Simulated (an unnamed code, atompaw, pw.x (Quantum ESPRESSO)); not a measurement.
strontium (Sr): does the PAW (atompaw) potential hold in the solid?

- Element: Sr (Z = 38)
- Generator: atompaw 4.2.0.5
- Type: PAW
- Functional: PBE
- Relativity: scalar-relativistic
- Frozen core: [Ar] 3d10
- Valence charge: 10
- Reference configuration: 4s2 4p6 4d0 5s2 5p0
- Partial waves: 4s (bound): rc 2.10 bohr; 5s (bound): rc 3.00 bohr; 4p (bound): rc 2.80 bohr; 5p (bound, empty): rc 2.60 bohr; 4d (bound, empty): rc 3.00 bohr; 4d channel at 1.45 Ry: rc 3.00 bohr
- Local potential: bessel scheme, radius 2.30 bohr
- Core correction: smooth core density matched at 1.75 bohr
- Augmentation charge: sinc compensation charge, radius 2.80 bohr; PAW radius 3.00 bohr; waves and projectors: custom polynom2 7 10 vanderbiltortho

Atomic tests: cutoffs needed: 21 Ry and 45 Ry (the cutoffs (Ry, on a coarse ladder) from which the occupation-weighted sum of valence levels, in a spherical-Bessel basis at the reference potential, stays within 10 and 1 mRy of its value at 400 Ry); ghost test: no extra level below or beside the all-electron valence levels (s, p, d, f tested) (spherical-Bessel basis up to 400 Ry, 20 bohr box); lowest eigenvalue of the overlap operator: 0.41 (s channel).

Crystal test: bcc Sr in pw.x 7.5, no spin, 10³ k-points, Fermi–Dirac smearing 0.01 Ry, cutoffs 55/550 Ry. The reference is all-electron LAPW (unnamed code) with the same functional, mesh and smearing; V0 and B0 come from Birch–Murnaghan fits to the pressures at five volumes. Errors are pseudo minus all-electron; Δ is the rms difference of the E(V) curves that follow from these fits, minima aligned, over ±6 % about the mean V0. Mesh and smearing are coarse, so the numbers serve the comparison and aren't converged zero-temperature values; the lattice is a test structure that the element need not adopt.

All-electron: a0 = 4.780 Å (V0 = 54.61 Å³/atom), B0 = 11.4 GPa.

Question: How far does the potential miss the all-electron equation of state?

Answer: mean pressure error (GPa): +0.06; a0 (Å): 4.789; a0 error (%): +0.18; B0 error (%): +0.4; Δ (meV/atom): 0.7.

```csv
V (Å³/atom),P all-electron (GPa),P pseudo (GPa)
51.857,0.64,0.72
53.221,0.31,0.38
54.586,0.01,0.07
55.951,-0.27,-0.21
57.315,-0.51,-0.46
```

Question: At the middle volume, how do free energy and pressure move when the wave cutoff is lowered (ecutrho held at 550 Ry)?

Answer:

| cutoff (Ry) | shift of F (meV/atom) | shift of P (GPa) |
| --- | --- | --- |
| 25 | +66.6 | +0.01 |
| 33 | +22.7 | -0.30 |
| 44 | +8.9 | -0.13 |

The 8 pw.x runs together took about 5 min on one core of a shared server CPU.
